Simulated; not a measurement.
# ZrP (NiAs type): other levels of theory at one geometry

One table from this session's results is given with a row withheld; the runs are named, their logs left out.

Computed with an electronic-structure code (DFT at several levels, plane waves, PAW, unless a step's input says otherwise).

1 further run of the same task is left out (it didn't finish). Runs told in other sessions of the task aren't counted.

## Starting point

It takes space group P6_3/mmc (No. 194, hexagonal). Conventional cell: a = 3.692 Å, b = 3.692 Å, c = 6.488 Å, α = 90.00°, β = 90.00°, γ = 120.00°. Zr (site symmetry -3m) is surrounded by 6 P at 2.68 Å. P (site symmetry -6m2) has 6 Zr at 2.68 Å in its first shell of neighbours.

Coordinates:

```cif
data_structure
_symmetry_space_group_name_H-M 'P6_3/mmc'
_symmetry_Int_Tables_number 194
_cell_length_a 3.6915
_cell_length_b 3.6915
_cell_length_c 6.4885
_cell_angle_alpha 90.000
_cell_angle_beta 90.000
_cell_angle_gamma 120.000
_cell_volume 76.57
loop_
_atom_site_label
_atom_site_type_symbol
_atom_site_symmetry_multiplicity
_atom_site_Wyckoff_symbol
_atom_site_fract_x
_atom_site_fract_y
_atom_site_fract_z
_atom_site_occupancy
Zr1 Zr 2 a 0.00000 0.00000 0.00000 1
P1 P 2 c 0.33333 0.66667 0.25000 1
```

This cell comes from an earlier session at PBE: 19.144 Å³/atom at 0.00 GPa, on a 10×10×6 mesh, no gap.

Levels to run: PBE+SOC; r²SCAN; PBEsol; LDA. Hardware: 2 threads of Arm Neoverse V1, shared host.

The first run:

The input, input.yaml:

```yaml
crystal:
  lattice:
    - [3.6915170278, 0.0, 0.0]
    - [-1.8457585139, 3.1969475245, 0.0]
    - [0.0, 0.0, 6.488479936]
  atoms:
    - { symbol: Zr, position: [0.0, 0.0, 0.0] }
    - { symbol: Zr, position: [0.0, 0.0, 0.5] }
    - { symbol: P, position: [0.3333333333, 0.6666666667, 0.25] }
    - { symbol: P, position: [0.6666666667, 0.3333333333, 0.75] }
basis:
  ecutwfc: 420
  ecutrho_ratio: 4
kpoints:
  mp_grid: { grid: [10, 10, 6] }
hamiltonian:
  xc: pbe
scf:
  occupations: { method: gaussian, width: 0.05 }
output:
  forces: true
  stress: true
  eigenvalues: true
  populations: true
  dos: { projected: true, de: 0.02 }
  write_density: true
  write_potential: true
  elf: true
  volumetric_format: npy
magnetization:
  noncollinear: true
  spin_orbit: true
```

Launch:

```console
$ dft run input.yaml --threads 2 --pin off --max-ram 2662MiB --backend cpu --events-out ev --progress --plain --runs-dir out
```

Among the steps run: PBE+SOC; r²SCAN; PBEsol; LDA.

One of the session's tables, all rows but one given; the rest of the session is left out.

| level | pressure (GPa) |
| --- | --- |
| PBE | 0.0 |
| LDA | -6.5 |
| PBEsol | -4.0 |
| PBE+SOC | 0.0 |
| r²SCAN | ? |

Q: Estimate the row for r²SCAN from the others.

**Answer.** pressure (GPa): 0.2. In the column «pressure (GPa)» it is the highest.

The pressure runs from -6.5 GPa (LDA) to 0.2 GPa (r²SCAN); a negative pressure means that level wants a smaller cell, a positive one a larger cell. Total energies of different levels have different zeros and can't be compared.

Wall times with 4 atoms in the input: LDA single point, 3.9 s; PBEsol single point, 4 s; r2SCAN single point, 12 s; PBE single point, 31 s; PBE single point with spin-orbit coupling, 40 s. They ran on 2 threads of Arm Neoverse V1. Each time covers all that its run computed. The machines were shared with other jobs. The program was a development build.
